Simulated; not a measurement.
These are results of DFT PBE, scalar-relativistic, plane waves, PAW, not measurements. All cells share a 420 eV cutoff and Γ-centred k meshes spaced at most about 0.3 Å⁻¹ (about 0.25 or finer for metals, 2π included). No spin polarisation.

Each guess is relaxed in cell and atoms at zero pressure, on a coarse mesh first where it starts far from rest and then on a converged one. The steps can't lower the symmetry of the start, but it can rise. Energies are static (0 K, no zero-point motion).

Two unrelaxed guesses for Y2SiF2:

Guess 1.

```cif
data_structure
_symmetry_space_group_name_H-M 'P-3m1'
_symmetry_Int_Tables_number 164
_cell_length_a 4.0867
_cell_length_b 4.0867
_cell_length_c 6.9652
_cell_angle_alpha 90.000
_cell_angle_beta 90.000
_cell_angle_gamma 120.000
_cell_volume 100.74
loop_
_atom_site_label
_atom_site_type_symbol
_atom_site_symmetry_multiplicity
_atom_site_Wyckoff_symbol
_atom_site_fract_x
_atom_site_fract_y
_atom_site_fract_z
_atom_site_occupancy
Y1 Y 2 d 0.33333 0.66667 0.67611 1
Si1 Si 1 b 0.00000 0.00000 0.50000 1
F1 F 2 d 0.33333 0.66667 0.01513 1
```

Guess 2.

```cif
data_structure
_symmetry_space_group_name_H-M 'P4mm'
_symmetry_Int_Tables_number 99
_cell_length_a 3.7108
_cell_length_b 3.7108
_cell_length_c 6.1225
_cell_angle_alpha 90.000
_cell_angle_beta 90.000
_cell_angle_gamma 90.000
_cell_volume 84.31
loop_
_atom_site_label
_atom_site_type_symbol
_atom_site_symmetry_multiplicity
_atom_site_Wyckoff_symbol
_atom_site_fract_x
_atom_site_fract_y
_atom_site_fract_z
_atom_site_occupancy
Y1 Y 2 c 0.00000 0.50000 0.82613 1
Si1 Si 1 b 0.50000 0.50000 0.10550 1
F1 F 2 c 0.00000 0.50000 0.51306 1
```

Question: Where do they end, and which end is lower?

Answer: Guess 1 ends lower, by 0.61 eV/atom. Guess 1: P-3m1 at 20.1 Å³/atom → P-3m1 at 18.9 Å³/atom; Guess 2: P4mm at 16.9 Å³/atom → P4/mmm at 29.0 Å³/atom. The shortest distance is 2.34 Å (Y–F) in the end of guess 1 and 2.15 Å (Y–F) in the end of guess 2. End of guess 1. Conventional cell: a = 4.062 Å, c = 6.611 Å. Y is surrounded by 1 F at 2.34 Å, 3 F at 2.56 Å and 3 Si at 2.85 Å; around Si lie 6 Y at 2.85 Å; F is surrounded by 1 Y at 2.34 Å, 3 Y at 2.56 Å and 3 F at 2.69 Å. End of guess 2. Conventional cell: a = 5.803 Å, c = 4.303 Å. Y has 2 F at 2.15 Å and 2 Si at 2.90 Å; Si is surrounded by 4 Y at 2.90 Å; F has 2 Y at 2.15 Å.

Ends held by symmetry can be saddle points.
